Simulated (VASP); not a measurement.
# ZnS (P6_3mc) in VASP: notebook, part 2 of 2

VASP 6.6.1. Earlier steps stand in the parts before.

### Step 5. Single point, r2SCAN

POSCAR reads:

```
ZnS
1.0
    3.8110000000      0.0000000000      0.0000000000
   -1.9055000000      3.3004228138      0.0000000000
    0.0000000000      0.0000000000      6.2340000000
Zn S
2 2
Direct
    0.3333333333      0.6666666667      0.0000000000
    0.6666666667      0.3333333333      0.5000000000
    0.3333333333      0.6666666667      0.3850000000
    0.6666666667      0.3333333333      0.8850000000
```

INCAR.step1 reads:

```
SYSTEM = ZnS
PREC = Accurate
ENCUT = 550
ISMEAR = 0
SIGMA = 0.02
LREAL = .FALSE.
LASPH = .TRUE.
NELM = 120
NBANDS = 26
GGA = PE
ALGO = Normal
EDIFF = 1E-5
LWAVE = .TRUE.
LCHARG = .FALSE.
GGA_COMPAT = .FALSE.
```

INCAR.step2 reads:

```
SYSTEM = ZnS
PREC = Accurate
ENCUT = 550
EDIFF = 1E-6
ISMEAR = 0
SIGMA = 0.02
LREAL = .FALSE.
LASPH = .TRUE.
NELM = 120
ALGO = Normal
ISIF = 2
LWAVE = .FALSE.
LCHARG = .FALSE.
METAGGA = R2SCAN
LMIXTAU = .TRUE.
NBANDS = 26
ISTART = 1
GGA_COMPAT = .FALSE.
```

KPOINTS reads:

```
Automatic mesh
0
G
  6 6 4
  0 0 0
```

Potentials or basis: VASP PAW PBE potentials, release 64 (Zn, S).

Launch:

```sh
cat potpaw_PBE.64/Zn/POTCAR potpaw_PBE.64/S/POTCAR > POTCAR
cp INCAR.step1 INCAR
mpirun -np 1 vasp_std > vasp.out
cp INCAR.step2 INCAR
mpirun -np 1 vasp_std > vasp.out
```

OUTCAR:

```text
SYSTEM = ZnS
   PREC = Accurate
   ENCUT = 550
   EDIFF = 1E-6
   ISMEAR = 0
   LREAL = .FALSE.
   LASPH = .TRUE.
   NELM = 120
   ISIF = 2
   METAGGA = R2SCAN
   ISTART = 1

 ion  position               nearest neighbor table
   1  0.333  0.667  0.000-   4 2.31   4 2.31   4 2.31   3 2.40
   2  0.667  0.333  0.500-   3 2.31   3 2.31   3 2.31   4 2.40
   3  0.333  0.667  0.385-   2 2.31   2 2.31   2 2.31   1 2.40
   4  0.667  0.333  0.885-   1 2.31   1 2.31   1 2.31   2 2.40

  LATTYP: Found a hexagonal cell.
 ALAT       =     3.8110000000
[... 805 lines left out ...]
  --------------------------------------------------------------------------------------
  -------------------------------------------------------------------------------------
  Total        0.4165798      0.4165798     -0.5322097      0.0000000      0.0000000      0.0000000
  in kB        8.5120372      8.5120372    -10.8747198      0.0000000      0.0000000      0.0000000
  external PRESSURE =       2.0497849 kB  Pullay stress =       0.0000000 kB

 VOLUME and BASIS-vectors are now :
 -----------------------------------------------------------------------------
  energy-cutoff  :      550.00
  volume of cell :       78.41
      direct lattice vectors                 reciprocal lattice vectors
     3.811000000  0.000000000  0.000000000     0.262398321  0.151495741  0.000000000
    -1.905500000  3.300422814  0.000000000     0.000000000  0.302991482  0.000000000
     0.000000000  0.000000000  6.234000000     0.000000000  0.000000000  0.160410651

 POSITION                                       TOTAL-FORCE (eV/Angst)
 -----------------------------------------------------------------------------------
     -0.00000      2.20028      0.00000         0.000000      0.000000      0.314847
      1.90550      1.10014      3.11700         0.000000     -0.000000      0.314847
     -0.00000      2.20028      2.40009         0.000000     -0.000000     -0.314847
      1.90550      1.10014      5.51709        -0.000000      0.000000     -0.314847
 -----------------------------------------------------------------------------------
    total drift:                               -0.000000     -0.000000     -0.018802

  FREE ENERGIE OF THE ION-ELECTRON SYSTEM (eV)
  ---------------------------------------------------
  free  energy   TOTEN  =       -37.6988043526 eV

  energy  without entropy=      -37.6988043526  energy(sigma->0) =      -37.69880435
```

OUTCAR.step1:

```text
SYSTEM = ZnS
   PREC = Accurate
   ENCUT = 550
   ISMEAR = 0
   LREAL = .FALSE.
   LASPH = .TRUE.
   NELM = 120
[... 834 lines left out ...]
      1.90550      1.10014      3.11700         0.000000     -0.000000      0.323908
     -0.00000      2.20028      2.40009         0.000000      0.000000     -0.323908
      1.90550      1.10014      5.51709        -0.000000     -0.000000     -0.323908
 -----------------------------------------------------------------------------------
    total drift:                               -0.000000     -0.000000      0.000916

  FREE ENERGIE OF THE ION-ELECTRON SYSTEM (eV)
  ---------------------------------------------------
  free  energy   TOTEN  =       -13.6507784894 eV

  energy  without entropy=      -13.6507784894  energy(sigma->0) =      -13.65077849
```

OSZICAR.step1:

```text
N       E                     dE             d eps       ncg     rms          rms(c)
DAV:   1     0.252084991759E+03    0.25208E+03   -0.17866E+04  1092   0.174E+03
DAV:   2     0.107020796256E+02   -0.24138E+03   -0.23010E+03  1140   0.362E+02
DAV:   3    -0.138932597371E+02   -0.24595E+02   -0.24289E+02  1286   0.114E+02
DAV:   4    -0.145022422064E+02   -0.60898E+00   -0.60748E+00  1280   0.181E+01
DAV:   5    -0.145114080706E+02   -0.91659E-02   -0.91635E-02  1282   0.216E+00    0.991E+00
DAV:   6    -0.136607441381E+02    0.85066E+00   -0.16419E+00  1638   0.372E+01    0.762E+00
DAV:   7    -0.136566335016E+02    0.41106E-02   -0.12545E+00  1148   0.656E+00    0.345E+00
DAV:   8    -0.136499292564E+02    0.67042E-02   -0.35587E-02  1332   0.180E+00    0.983E-01
DAV:   9    -0.136504159210E+02   -0.48666E-03   -0.94055E-03  1446   0.132E+00    0.232E-01
DAV:  10    -0.136505603263E+02   -0.14441E-03   -0.61131E-04  1250   0.341E-01    0.951E-02
DAV:  11    -0.136507789438E+02   -0.21862E-03   -0.34113E-04  1134   0.125E-01    0.545E-02
DAV:  12    -0.136507784894E+02    0.45442E-06   -0.13664E-05   988   0.436E-02
   1 F= -.13650778E+02 E0= -.13650778E+02  d E =-.110443E-14
```

Wall time 2.9 min (1 thread of Intel Xeon (Emerald Rapids), shared host); peak memory 0.22 GiB.

Results:

| Property | Result |
| --- | --- |
| Free energy | -37.6988 eV |
| Pressure | 0.2 GPa |
| Largest force | 0.315 eV/Å |
| Band gap on the k mesh | 2.83 eV |

Forces on the atoms (eV/Å):
```
Zn   0.000  0.000  0.315
Zn   0.000  0.000  0.315
S    0.000  0.000 -0.315
S    0.000  0.000 -0.315
```

Levels at points of the mesh, in eV from the valence-band top:
| k point | band 16 | band 17 | band 18 | band 19 | band 20 | band 21 |
| --- | --- | --- | --- | --- | --- | --- |
| (0.00, 0.00, 0.00) | -0.01 | -0.01 | 0.00 | 2.83 | 3.51 | 6.79 |
| (0.50, 0.00, 0.00) | -2.31 | -1.59 | -1.00 | 4.00 | 4.79 | 5.53 |
| (0.00, 0.00, 0.50) | -0.46 | -0.46 | -0.46 | 4.06 | 4.06 | 7.22 |
| (0.50, 0.00, 0.50) | -1.70 | -1.57 | -1.57 | 4.03 | 4.03 | 5.58 |

Caveat: the PAW data sets were made with another functional, which shifts forces and pressure a little.

### Step 6. Summary

| task | cell | cutoff (eV) | smearing | gap on the mesh (eV) | pressure (GPa) |
| --- | --- | --- | --- | --- | --- |
| single point | a = 3.807, b = 3.807, c = 6.246 Å, angles 90.0, 90.0, 120.0°, 4 atoms, atomic positions A | 520 | gaussian 0.02 eV | 2.79 | 0.0 |
| single point | a = 3.807, b = 3.807, c = 6.246 Å, angles 90.0, 90.0, 120.0°, 4 atoms, atomic positions A | 520 | gaussian 0.05 eV | 2.79 | 0.0 |
| relaxation of cell and atoms | relaxed from a = 3.811, b = 3.811, c = 6.234 Å, angles 90.0, 90.0, 120.0°, 4 atoms, atomic positions B | 600 | gaussian 0.02 eV | 2.79 | 0.0 |
| single point | a = 3.811, b = 3.811, c = 6.234 Å, angles 90.0, 90.0, 120.0°, 4 atoms, atomic positions B | 550 | gaussian 0.02 eV | 2.83 | 0.2 |

Alike in all rows: level r2SCAN; potentials or basis VASP PAW PBE potentials, release 64 (Zn, S); no spin polarisation; k mesh 6 × 6 × 4.

Caveats: the PAW data sets were made with another functional, which shifts forces and pressure a little.

Absolute energies hang on the potentials; compare differences alone.

### Step 7. Against experiment

Step 2. Measured gap of ZnS: 3.911 eV (direct; 4 K; a printed reference work, monograph). This calculation gives 2.79 eV (-1.13 eV). The value is that of r2SCAN, without temperature or zero-point motion.

Step 3. Measured gap of ZnS: 3.911 eV (direct; 4 K; a printed reference work, monograph). This calculation gives 2.79 eV (-1.13 eV). The value is that of r2SCAN, without temperature or zero-point motion.

Step 5. A measured gap of ZnS is 3.911 eV (direct; 4 K; a printed reference work, monograph); the calculated 2.83 eV misses it by -1.09 eV. The value is that of r2SCAN, without temperature or zero-point motion.
